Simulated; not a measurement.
# Al2In3Sb2P polymorphs, one row open

All numbers below come from DFT PBE, scalar-relativistic, plane waves, PAW. Settings: cutoff 420 eV, Γ-centred meshes spaced at most about 0.3 Å⁻¹, and about 0.25 Å⁻¹ or finer for metals (2π included), Gaussian smearing. No spin polarisation.

Temperature and zero-point effects are left out. Rows are sorted by volume; energies count from the lowest form computed. Coordination counts P or Sb atoms around Al and In (for each partner element, those within 1.25 times its shortest distance or 1.15 times the sum of covalent radii, where it is the nearest in units of that sum or under 1.3; a plus sign parts groups by distance over the sum of covalent radii; the shortest distance is added where it exceeds 1.18 times the sum of covalent radii; a slash parts the counts of unlike sites).

```
row    form    source  atoms               coordination  V (Å³/atom)  gap on mesh (eV)  ΔE (meV/atom)
  1    C2/m  invented      8    Al 6, In 3/6 from 5.0 Å         24.2                 0             78
  2   P-3m1  invented      8  Al 6, In 3/6+6 from 5.1 Å         24.2                 0             79
  3  I4/mmm  invented      8    Al 5, In 4/8 from 4.2 Å         25.4                 0            152
  4   P-4m2  invented      8    Al 4, In 2/8 from 4.9 Å         30.2                 0              0
  5   P-6m2  invented      8               Al 4, In 3/5         31.2                 0              ?
```

The cell of row 5:

```cif
data_structure
_symmetry_space_group_name_H-M 'P-6m2'
_symmetry_Int_Tables_number 187
_cell_length_a 4.5562
_cell_length_b 4.5562
_cell_length_c 13.9032
_cell_angle_alpha 90.000
_cell_angle_beta 90.000
_cell_angle_gamma 120.000
_cell_volume 249.95
loop_
_atom_site_label
_atom_site_type_symbol
_atom_site_symmetry_multiplicity
_atom_site_Wyckoff_symbol
_atom_site_fract_x
_atom_site_fract_y
_atom_site_fract_z
_atom_site_occupancy
Al1 Al 2 g 0.00000 0.00000 0.82492 1
In1 In 2 h 0.33333 0.66667 0.38472 1
In2 In 1 e 0.66667 0.33333 0.00000 1
Sb1 Sb 2 i 0.66667 0.33333 0.75977 1
P1 P 1 a 0.00000 0.00000 0.00000 1
```

Task: Estimate the missing energy, and say where the row ranks.

Result: 159 meV/atom, which puts it above row 3, the highest in the table. Counting P or Sb atoms around Al and In, row 5 has Al 4, In 3/5 and the lowest form (row 4) has Al 4, In 2/8 from 4.9 Å.

An observed structure of this formula, if there is one, may be missing.

For metals, differences of a few meV/atom aren't resolved. These runs have no spin–orbit coupling, which can matter for Sb. Cells relaxed within their symmetry can be saddle points. Some candidate types were left out of the draw beforehand, so a known form may be missing.
